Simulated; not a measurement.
GaBAs2, ordered on the zincblende lattice (R3m) with 8 atoms a cell: a relaxation of cell and atoms (r2SCAN). The starting cell comes from a relaxation with PBE.

Input (YAML):
```yaml
crystal:
  lattice:
    - [1.8632554953, 1.0757510618, 12.3636043651]
    - [-1.8632554953, 1.0757510618, 12.3636043651]
    - [0.0, -2.1515021235, 12.3636043651]
  atoms:
    - { symbol: B, position: [0.9961485789, -0.0038514211, -0.0038514211] }
    - { symbol: B, position: [0.2558195567, 0.2558195567, 0.2558195567] }
    - { symbol: Ga, position: [0.5050362285, 0.5050362285, 0.5050362285] }
    - { symbol: Ga, position: [0.7456205777, 0.7456205777, 0.7456205777] }
    - { symbol: As, position: [0.311940412, 0.311940412, 0.311940412] }
    - { symbol: As, position: [0.5717248352, 0.5717248352, 0.5717248352] }
    - { symbol: As, position: [0.8115035074, 0.8115035074, 0.8115035074] }
    - { symbol: As, position: [0.0522063036, 0.0522063036, 0.0522063036] }
kpoints:
  mp_grid: { grid: [8, 8, 8] }
hamiltonian:
  xc: r2scan
scf:
  occupations: { method: fermi_dirac, width: 0.02 }
relax:
  f_tol: 0.005
  cell: {}
```

Command: `dft run input.yaml --threads 4 --pin off --max-ram 6451MiB --backend cpu --events-out ev --progress --plain --runs-dir out`. It took 2.6 min on 4 threads of AMD EPYC (Zen 3), with other jobs on the host, load about 0.9 per core; peak host memory 1.1 GiB.

The output, standing remarks left out:
```
Pseudopotential: B, paw, valence charge 3, recommended cutoff 500 eV (meta_gga)
Pseudopotential: Ga, paw, valence charge 13, recommended cutoff 500 eV (meta_gga)
Pseudopotential: As, paw, valence charge 15, recommended cutoff 500 eV (meta_gga)
Functional definition: r2SCAN
Crystal: 8 atoms, lattice volume = 148.690 Å³
Basis set: ecut = 500 eV, 3771 PW (Γ), FFT grids on a1−a3, a2−a3, a3
Bands: 56, of which v1, the nominal top of the filled ones, is band 46 counted from 1 (45 counted from 0)
Symmetry: 6 space group operations
Space group: R3m (ITA 160)
k-points: 65 of 512 (time reversal used)
SCF 1 converged in 8 iterations: F = -27352.463436 eV  dr2 = 3.48e-8
relax step 1: F+E_penalty+E_count = -27352.46343557 eV  max|allowed force component| = 2.112e-1 eV/Å  Δτ_max = 0.0000 Å  P = -2.516 GPa  Ω = 148.690 Å³
SCF 2 converged in 7 iterations: F = -27352.498495 eV  dr2 = 5.46e-8
relax step 2: F+E_penalty+E_count = -27352.49849471 eV  max|allowed force component| = 9.925e-2 eV/Å  Δτ_max = 0.0253 Å  P = -0.281 GPa  Ω = 145.195 Å³
SCF 3 converged in 6 iterations: F = -27352.496901 eV  dr2 = 2.29e-7
relax step 3: F+E_penalty+E_count = -27352.49690149 eV  max|allowed force component| = 1.316e-1 eV/Å  Δτ_max = 0.0197 Å  P = +0.284 GPa  Ω = 144.315 Å³  (rejected)
SCF 4 converged in 9 iterations: F = -27352.499902 eV  dr2 = 5.54e-11
relax step 4: F+E_penalty+E_count = -27352.49990170 eV  max|allowed force component| = 2.350e-3 eV/Å  Δτ_max = 0.0082 Å  P = +0.000 GPa  Ω = 144.758 Å³
SCF 5 converged in 6 iterations: F = -27352.499176 eV  dr2 = 7.37e-12
relax step 5: F+E_penalty+E_count = -27352.49917649 eV  max|allowed force component| = 2.355e-3 eV/Å  Δτ_max = 0.0000 Å  P = -0.004 GPa  Ω = 144.758 Å³  (SCF on a basis re-selected at this cell)
SCF converged after 6 iterations
Free energy (F): -27352.499176 eV
Fermi energy:    9.925760 eV
--- Per-component energies (eV) ---
  E_band       = -1102.310675
  E_kinetic    = 734.301489
  E_local      = -11718.086224
  E_nonlocal   = -1802.525895
  E_hartree    = 6085.311684
  E_xc         = -483.461001
  E_vxc        = -537.606212
  E_paw        = -11559.393437
  E_vpaw       = 23.425158
  E_vtau       = 27.557771
  E_ewald      = -8601.473032
  E_core_change = -7.172655
--- Forces (eV/Å), atoms counted from 1 ---
  atom   1  B       0.00000      0.00000    -0.00011
  atom   2  B       0.00000      0.00000      0.00235
  atom   3  Ga      0.00000      0.00000    -0.00085
  atom   4  Ga      0.00000      0.00000    -0.00102
  atom   5  As      0.00000      0.00000    -0.00180
  atom   6  As      0.00000      0.00000    -0.00038
  atom   7  As      0.00000      0.00000      0.00107
  atom   8  As      0.00000      0.00000      0.00072
--- Stress (GPa, compression-positive) ---
       -0.003732       0.000000       0.000000
        0.000000      -0.003732       0.000000
        0.000000       0.000000      -0.004441
  P = ⅓ Tr σ = -0.0040 GPa (-0.040 kbar)
--- Relaxed structure (4 steps of the walk, 3 accepted, 1 SCFs on fresh bases) ---
  F+E_penalty+E_count = -27352.49917649 eV   max|allowed force component| = 2.355e-3 eV/Å
  cell:  # Å, volume = 144.7577 Å³
    - [1.848010, 1.066949, 12.236082]
    - [-1.848010, 1.066949, 12.236082]
    - [0.000000, -2.133898, 12.236082]
  atoms:
    - { symbol: B, position: [0.996356, -0.003644, -0.003644] }
    - { symbol: B, position: [0.255582, 0.255582, 0.255582] }
    - { symbol: Ga, position: [0.504769, 0.504769, 0.504769] }
    - { symbol: Ga, position: [0.745809, 0.745809, 0.745809] }
    - { symbol: As, position: [0.311962, 0.311962, 0.311962] }
    - { symbol: As, position: [0.571263, 0.571263, 0.571263] }
    - { symbol: As, position: [0.811543, 0.811543, 0.811543] }
    - { symbol: As, position: [0.052716, 0.052716, 0.052716] }
```

The walk took 4 steps and changed the volume by -2.6 %. The last SCF, on a fresh basis, lies 4.5 meV an atom below the first. Final cell: space group R3m (No. 160), trigonal; a = 3.696 Å, c = 36.708 Å in the conventional setting, 18.09 Å³ an atom. B has 4 As at 2.07–2.23 Å; Ga has 4 As at 2.35–2.44 Å; Ga has 4 As at 2.34–2.41 Å; As has 4 B at 2.07–2.23 Å; As has 3 B at 2.23 Å and 1 Ga at 2.44 Å; As has 4 Ga at 2.35–2.41 Å; As has 1 B at 2.07 Å and 3 Ga at 2.34 Å.

Note: simulated data, non-magnetic, for a generated structure that need not be the stable one.
